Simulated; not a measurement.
Input

```yaml
crystal:
  lattice:
    - [4.5007809242, 0.0, 0.0]
    - [-2.2503904621, 3.8977906172, 0.0]
    - [0.0, 0.0, 2.6817811049]
  atoms:
    - { symbol: Pt, position: [1.0, 0.0, 1.0] }
    - { symbol: Pt, position: [0.3333333333, 0.6666666667, 0.5] }
    - { symbol: Pt, position: [0.6666666667, 0.3333333333, 0.5] }
hamiltonian:
  xc: r2scan
  pseudopotentials:
    kind: paw
    paw:
      Pt: "pseudopotentials/Pt.paw"
basis:
  ecutwfc: 500
  fft_grid_basis: typed
kpoints:
  mp_grid: { grid: [9, 9, 13], shift: [0, 0, 0] }
magnetization:
  spin_polarized: false
scf:
  occupations: { method: fermi_dirac, width: 0.1 }
  lower_state_search: "off"
output:
  stress: true
  write_density: true
  write_potential: true
  elf: true
  volumetric_format: npy
```

Output

```
Engine: dft, x86_64-unknown-linux-gnu
Pseudopotentials: kind: paw
Pseudopotential: Pt, paw, valence charge 18, recommended cutoff 500 eV (meta_gga) 
Functional definition: r2SCAN
  parameter k0 = 0.174
  parameter k1 = 0.065
  parameter a1 = 4.9479
  exchange = r2scan_x(k0 = k0, k1 = k1, a1 = a1)
  correlation = r2scan_c
Crystal: 3 atoms, lattice volume = 47.047 Å³
Basis set: ecut = 500 eV, 1191 PW (Γ), exchange–correlation on 144×144×80 points (64 copies of the dense FFT grid, shifted against one another)
Bands: 33, of which v1, the nominal top of the filled ones, is band 27 counted from 1 (26 counted from 0)
Symmetry: 24 space group operations
Space group: P6/mmm (ITA 191), of the structure as read, at distance tolerance 3.6e-5 Å
k-points: 84 of 1053
Non-local potential: Pt, projectors of the file, l = 0: 3, l = 1: 2, l = 2: 2, l = 3: 1
PAW form: soft (Blöchl's): semilocal exchange-correlation on the pseudo side does not see the compensation charge
PAW frozen core: Pt, regenerated for the run's functional (the file was generated under x = pbe(κ = 0.804, μ = 0.2195149727645171), c = pbe(β = 0.06672455060314922))
PAW one-centre angular grid: Pt, 590 points (default); XC on 160 Gauss nodes
Initial density: superposition of atomic densities (neutral atoms: chi_scale 0, normalization atom), corrected by the library's trained network
Initial wavefunctions: pseudopotential atomic-orbital guess
Functional: x = r2scan, c = r2scan; τ floored in thin density (d = 2e-4 eV/Å³)
SCF iter   1: F=-37609.941676 eV  HF=-37609.982175 eV  |F-HF|=4.05e-2  |Δ(HF+E_count)|=         —  Δρ=1.58e-2  dr2=1.01e-1  dr2_τ=3.93e-2  ethr=1.77e-3  ⟨swp⟩=5.9  Hψ=10714  notcnv=0  defer=7
SCF iter   2: F=-37609.987109 eV  HF=-37609.991836 eV  |F-HF|=4.73e-3  |Δ(HF+E_count)|=   9.66e-3  Δρ=7.52e-3  dr2=1.82e-2  dr2_τ=3.87e-3  ethr=1.87e-4  ⟨swp⟩=2.2  Hψ=5111  notcnv=0  defer=34
SCF iter   3: F=-37609.836701 eV  HF=-37610.011846 eV  |F-HF|=1.75e-1  |Δ(HF+E_count)|=   2.00e-2  Δρ=1.41e-2  dr2=1.89e-1  dr2_τ=1.49e-2  ethr=3.38e-5  ⟨swp⟩=2.0  Hψ=5025  notcnv=0  defer=34  recentre
SCF iter   4: F=-37609.991530 eV  HF=-37609.993217 eV  |F-HF|=1.69e-3  |Δ(HF+E_count)|=   1.86e-2  Δρ=2.56e-3  dr2=3.21e-3  dr2_τ=3.09e-4  ethr=3.38e-5  ⟨swp⟩=2.0  Hψ=4344  notcnv=0  defer=34
SCF iter   5: F=-37609.993621 eV  HF=-37609.993628 eV  |F-HF|=7.32e-6  |Δ(HF+E_count)|=   4.11e-4  Δρ=5.16e-4  dr2=7.40e-5  dr2_τ=1.38e-5  ethr=5.95e-6  ⟨swp⟩=1.6  Hψ=4222  notcnv=0  defer=36
SCF iter   6: F=-37609.993657 eV  HF=-37609.993655 eV  |F-HF|=2.15e-6  |Δ(HF+E_count)|=   2.73e-5  Δρ=1.21e-4  dr2=1.90e-6  dr2_τ=4.03e-7  ethr=1.37e-7  ⟨swp⟩=2.0  Hψ=4371  notcnv=0  defer=38
SCF iter   7: F=-37609.993658 eV  HF=-37609.993658 eV  |F-HF|=2.70e-7  |Δ(HF+E_count)|=   2.90e-6  Δρ=2.95e-5  dr2=4.80e-7  dr2_τ=9.90e-8  ethr=3.52e-9  ⟨swp⟩=2.0  Hψ=4787  notcnv=0  defer=38
SCF iter   8: F=-37609.993658 eV  HF=-37609.993658 eV  |F-HF|=6.36e-9  |Δ(HF+E_count)|=   2.04e-8  Δρ=7.41e-6  dr2=2.05e-8  dr2_τ=2.93e-9  ethr=1.85e-10  ⟨swp⟩=8.1  Hψ=17559  notcnv=0
SCF 1 converged in 8 iterations: F = -37609.993658 eV  dr2 = 2.05e-8
SCF converged after 8 iterations
Free energy (F): -37609.993658 eV
Harris-Foulkes:  -37609.993658 eV  (|F-HF|=6.36e-9)
Internal energy: -37609.830051 eV  (E = F + TS)
E sigma→0 (E₀):  -37609.911854 eV
Entropy (-TS):   -0.163608 eV (-54.536 meV/atom)
Fermi energy:    21.878662 eV
--- Per-component energies (eV) ---
  E_band       = -494.773964
  E_kinetic    = 1913.694413
  E_local      = -4579.068740  (includes V_loc(G=0)·N_el)
  E_nonlocal   = 606.856482
  E_hartree    = 1702.442063
  E_xc         = -750.054715
  E_vxc        = -1012.034185  (∫ρ·V_xc dr)
  E_paw        = -28440.059448  (= ΣΔE_a)
  E_vpaw       = -893.744964  (= ΣTr[D̂ρ^β])
  E_aug_tail   = 0.000409  (compensation charges beyond the density's cutoff)
  E_vtau       = 64.630954  (kinetic-family band-sum trace: ∫τ·v_τ [+ j·A + Jᵃ·Aᵃ] dr)
  E_ewald      = -8062.946031
  E_core_change = -0.694483  (= ΣΔE_core)
  E_smearing   = -0.163608  (= −TS)
  E_closure    = -0.000000  (closes the sum)
  Σ components = -37609.993658   (vs F -37609.993658, Δ=0.00e0)
--- Stress (GPa, compression-positive) ---
       -0.169823      -0.000000      -0.000000
       -0.000000      -0.169823      -0.000000
       -0.000000      -0.000000       0.404903
  P = ⅓ Tr σ = 0.0218 GPa (0.218 kbar)
--- Band table (eV; the first three rows and the last of 84) ---
  k-point 0: bands = ["-78.5492", "-78.5011", "-78.2096", "-32.3688", "-32.3688", "-32.0537", "-32.0537", "-31.9417", "-31.8631", "-31.7547", "-31.7547", "-31.7346", "11.9359", "15.2796", "16.8903", "17.6374", "17.6374", "17.6488", "17.6961", "17.6961", "18.8082", "18.8082", "19.7737", "19.7737", "19.9554", "19.9554", "22.1754", "22.1754", "27.2171", "28.2631", "29.5990", "29.5990", "29.6999"]
  k-point 1: bands = ["-78.5480", "-78.5000", "-78.2085", "-32.3665", "-32.3665", "-32.0496", "-32.0496", "-31.9636", "-31.8846", "-31.7575", "-31.7548", "-31.7548", "12.1090", "15.4700", "17.1486", "17.5293", "17.5293", "17.5909", "17.5909", "17.8284", "18.6723", "18.6723", "19.9141", "19.9141", "19.9558", "19.9558", "22.0793", "22.0793", "27.1951", "28.3070", "29.8126", "29.8126", "29.8299"]
  k-point 2: bands = ["-78.5447", "-78.4968", "-78.2053", "-32.3603", "-32.3603", "-32.0381", "-32.0381", "-32.0243", "-31.9440", "-31.8208", "-31.7553", "-31.7553", "12.6030", "15.9989", "17.1825", "17.1825", "17.3080", "17.3080", "17.9026", "18.3727", "18.5284", "18.5284", "19.7750", "19.7750", "20.2921", "20.2921", "21.8759", "21.8759", "27.1407", "28.4380", "30.1606", "30.1606", "30.3781"]
  k-point 83: bands = ["-78.5051", "-78.5051", "-78.1898", "-32.4009", "-32.2787", "-32.2787", "-32.1548", "-32.1548", "-32.0878", "-31.9375", "-31.7542", "-31.7542", "15.1154", "16.3300", "16.3300", "16.6456", "17.1311", "17.1311", "17.9740", "17.9740", "19.2957", "19.2957", "19.6255", "21.8104", "22.0744", "22.5986", "22.5986", "23.3566", "26.0657", "26.0657", "28.5583", "28.7037", "28.7037"]
```

Launched by

```sh
dft run input.yaml --threads 1 --pin off --max-ram 3584MiB --backend cpu --events-out ev --progress --plain --runs-dir out
```

On 1 thread of Intel(R) Xeon(R) Platinum 8259CL CPU @ 2.50GHz (Skylake/Cascade Lake) (shared host) this took about 27 s of wall time and 26 s of CPU time.
